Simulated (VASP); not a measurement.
Write the native input for VASP 6.6.1 that does the following.

- Task: vibrations by finite differences
- Functional: PBE
- Potentials or basis: VASP PAW PBE potentials, release 64 (Mo_sv)
- Cutoff: 520 eV
- k mesh: 18 × 18 × 18
- Occupations: methfessel-paxton, width 0.2 eV
- Spin: no spin polarisation
- Ions in elastic constants: relaxed
- Further INCAR settings: ALGO = Fast; EDIFF = 1e-08; IBRION = 6; POTIM = 0.015; NSW = 1; ISIF = 3

The structure of Mo lies in POSCAR:

```
Mo                                      
1.0
   -1.5435715192      1.5435715192      1.5435715192
    1.5435715192     -1.5435715192      1.5435715192
    1.5435715192      1.5435715192     -1.5435715192
  Mo            
     1
Direct
     0.0000000000000000    0.0000000000000000    0.0000000000000000
```

One way to write it, as run:

INCAR

```
ALGO     = Fast           # electronic algorithm
EDIFF    = 1E-8           # SCF threshold, eV
ENCUT    = 520            # plane-wave cutoff, eV
GGA      = PE             # functional
IBRION   = 6              # ionic algorithm
ISIF     = 3              # what is computed and relaxed
ISMEAR   = 1              # smearing method
LASPH    = True           # aspherical terms in the spheres
LCHARG   = False          # write CHGCAR
LREAL    = False          # projectors in reciprocal space
LWAVE    = False          # write WAVECAR
NELM     = 80             # most SCF steps
NFREE    = 2            
NSW      = 1              # ionic steps
POTIM    = 0.015          # step
PREC     = Accurate       # precision mode
SIGMA    = 0.2            # smearing width, eV
```

KPOINTS

```
k-points
0
Gamma
  18 18 18
```

Potentials or basis: VASP PAW PBE potentials, release 64 (Mo_sv).

Run with:

```console
$ cat potpaw_PBE.64/Mo_sv/POTCAR > POTCAR
$ mpirun -np 1 vasp_std > vasp.out
```

Results of the run:

The elastic constants C11, C12, C44 are 604, 225, 142 GPa. The voigt bulk modulus is 351 GPa.

On the elastic constants: the cell is under a pressure of 22.0 GPa, the mean of the first three numbers on OUTCAR's first "in kB" line. VASP's IBRION = 6 tables leave the pressure out of the nine constants of the upper-left block (C11, C12, …, C33). This is a convention, and it matters only for a stressed cell: the moduli and the test of stability need the slopes of stress against strain, which include it. So 22.0 GPa was added to those nine, and the others, such as C44, are unchanged. That makes C11 604 GPa in place of 581, and the Voigt bulk modulus 351 GPa in place of 329.

Caveat: elastic constants of metals need much finer meshes, so these are rough.

Run time: 13 min on 1 thread of Intel(R) Xeon(R) Platinum 8488C (Sapphire Rapids), with other jobs on the host, peak memory 0.53 GiB.
